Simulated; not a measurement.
This guess for Na2PbSe is about to be relaxed.

```cif
data_structure
_symmetry_space_group_name_H-M 'P6_3mc'
_symmetry_Int_Tables_number 186
_cell_length_a 4.7422
_cell_length_b 4.7422
_cell_length_c 10.7509
_cell_angle_alpha 90.000
_cell_angle_beta 90.000
_cell_angle_gamma 120.000
_cell_volume 209.38
loop_
_atom_site_label
_atom_site_type_symbol
_atom_site_symmetry_multiplicity
_atom_site_Wyckoff_symbol
_atom_site_fract_x
_atom_site_fract_y
_atom_site_fract_z
_atom_site_occupancy
Na1 Na 2 a 0.00000 0.00000 0.97488 1
Na2 Na 2 b 0.33333 0.66667 0.98182 1
Pb1 Pb 2 b 0.33333 0.66667 0.64217 1
Se1 Se 2 b 0.33333 0.66667 0.24167 1
```

Computed with an electronic-structure code, DFT PBE, scalar-relativistic, plane waves, PAW. Cutoff 420 eV, Gaussian smearing, Γ-centred meshes. Cell and atoms relax first on a coarse mesh, the cell is then made exact in the group found at 0.06 to 0.08 Å, and last on a converged mesh; the steps can't lower the symmetry of their start. No spin polarisation.

A guess keeps its type if space group and coordination stay and the shape of the cell changes little (axis ratios within about 15 %, angles within 6°); the volume may change.

Question: Will the relaxed cell still be of the starting type?

Answer: It doesn't keep its type. The symmetry stays P6_3mc (No. 186). The volume per atom grows by 15.0 %, from 26.2 to 30.1 Å³. The shortest distance goes from 2.74 Å (Na–Na) to 2.82 Å (Na–Se). The ratio c/a of the conventional cell changes by a factor of 1.26. Counting neighbours within 15 % of an atom's shortest distance, the start has Na 3/4, Pb 9, Se 4 and the end Na 3, Pb 4, Se 7. In detail, at the end Na on its first site has 3 Se at 3.00 Å, 3 Pb at 3.51 Å and 3 Na at 3.55 Å; Pb has 1 Se at 2.89 Å, 3 Na at 3.28 Å and 3 Na at 3.51 Å; around Se lie 3 Na at 2.82 Å, 1 Pb at 2.89 Å and 3 Na at 3.00 Å; 1 more site not described.

```yaml
crystal:
  lattice:
    - [4.59640, 0.00000, 0.00000]
    - [-2.29820, 3.98060, 0.00000]
    - [0.00000, 0.00000, 13.16126]
  atoms:
    - { symbol: Na, position: [0.00000, 0.00000, 0.80718] }
    - { symbol: Na, position: [0.00000, 0.00000, 0.30718] }
    - { symbol: Na, position: [0.33333, 0.66667, 0.98652] }
    - { symbol: Na, position: [0.66667, 0.33333, 0.48652] }
    - { symbol: Pb, position: [0.33333, 0.66667, 0.63320] }
    - { symbol: Pb, position: [0.66667, 0.33333, 0.13320] }
    - { symbol: Se, position: [0.33333, 0.66667, 0.41363] }
    - { symbol: Se, position: [0.66667, 0.33333, 0.91363] }
```

The last run used a 12×12×4 mesh (in the run's order of axes) for its 8-atom cell and Gaussian smearing of 0.10 eV. These runs have no spin–orbit coupling, which can matter for Pb. Symmetry constrained the relaxation, so the result can be a saddle point. Another cell of the same search, in Cm, lies 30 meV/atom lower, so this cell isn't the stable form at this level.

In counts of neighbours, a slash parts the counts of unlike sites.

Run times: 3 of the runs behind this (PBE cell relaxation; inputs of 8 atoms) needed 4.1 to 14 min of wall time each, on one thread of Arm Neoverse N1. Launch command: `dft run input.yaml --threads 1 --pin off --max-ram 2560MiB --backend cpu --events-out ev --progress --plain --runs-dir out`. The hosts were shared, so the times are rough. The program was a development build.
